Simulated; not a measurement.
Structure: Y3AlN4, ordered on the wurtzite lattice (Pm) with 8 atoms a cell, at its r2SCAN minimum. It is monoclinic, Pm (No. 6); conventional cell a = 5.091 Å, b = 3.725 Å, c = 6.610 Å, β = 90.0°, 15.67 Å³ an atom. Around Al lie 4 N at 1.86–2.12 Å; around Y lie 5 N at 2.29–2.75 Å; around Y lie 5 N at 2.19–2.75 Å; around Y lie 5 N at 2.18–2.74 Å; around N lie 1 Al at 1.86 Å and 3 Y at 2.18–2.19 Å; around N lie 5 Y at 2.24–2.75 Å; around N lie 2 Al at 2.12 Å and 3 Y at 2.35–2.75 Å; around N lie 1 Al at 1.96 Å and 4 Y at 2.29–2.74 Å.

```cif
data_structure
_symmetry_space_group_name_H-M 'Pm'
_symmetry_Int_Tables_number 6
_cell_length_a 5.0915
_cell_length_b 3.7245
_cell_length_c 6.6104
_cell_angle_alpha 90.000
_cell_angle_beta 90.041
_cell_angle_gamma 90.000
_cell_volume 125.35
loop_
_atom_site_label
_atom_site_type_symbol
_atom_site_symmetry_multiplicity
_atom_site_Wyckoff_symbol
_atom_site_fract_x
_atom_site_fract_y
_atom_site_fract_z
_atom_site_occupancy
Al1 Al 1 a 0.00718 0.00000 0.34234 1
Y1 Y 1 b 0.03845 0.50000 0.83436 1
Y2 Y 1 b 0.54042 0.50000 0.17549 1
Y3 Y 1 a 0.53780 0.00000 0.64989 1
N1 N 1 a 0.64211 0.00000 0.33035 1
N2 N 1 b 0.57825 0.50000 0.83444 1
N3 N 1 b 0.08013 0.50000 0.19869 1
N4 N 1 a 0.07566 0.00000 0.63443 1
```

The questions ask for values computed with a plane-wave code on this geometry. (Calculated; non-magnetic; the phase may be known or hypothetical.)

Given (6×8×4 mesh): The r2SCAN gap is direct at Γ: 2.21 eV.

Task: How does the gap change from r2SCAN to PBE (6×8×4)?

Result: The PBE gap is direct at Γ: 1.81 eV. The gap differs by -0.40 eV from r2SCAN's.

Task: Estimate the gap with PBE+SOC on 6×8×4.

Result: The PBE+SOC gap is indirect, 1.810 eV (Γ–Z (0.01 of the way from Γ) to Γ), below the direct gap of 1.810 eV at Γ. Least and direct gap differ so little that the kind isn't settled. Spin-orbit coupling itself accounts for 0.00 eV. The gap differs by -0.40 eV from r2SCAN's.

Task: Estimate the gap with HSE06 on 4×4×2.

Result: With HSE06 the gap is 2.81 eV and direct, at Γ. The gap differs by +0.60 eV from r2SCAN's.

Task: How does the gap change from r2SCAN to PBE0 (4×4×2)?

Result: With PBE0 the gap is 3.50 eV and direct, at Γ. The gap differs by +1.29 eV from r2SCAN's.

Task: Roughly how does the cost of the PBE+SOC run (6×8×4) compare with r2SCAN's (6×8×4)?

Result: About 3 times as much (5 core-minutes against 80 core-seconds, on 4 threads of Arm Neoverse V1 (shared host)).

Only the levels marked +SOC include spin-orbit coupling.

The meshes of the hybrids are coarse, so their gaps aren't converged to the digits shown.
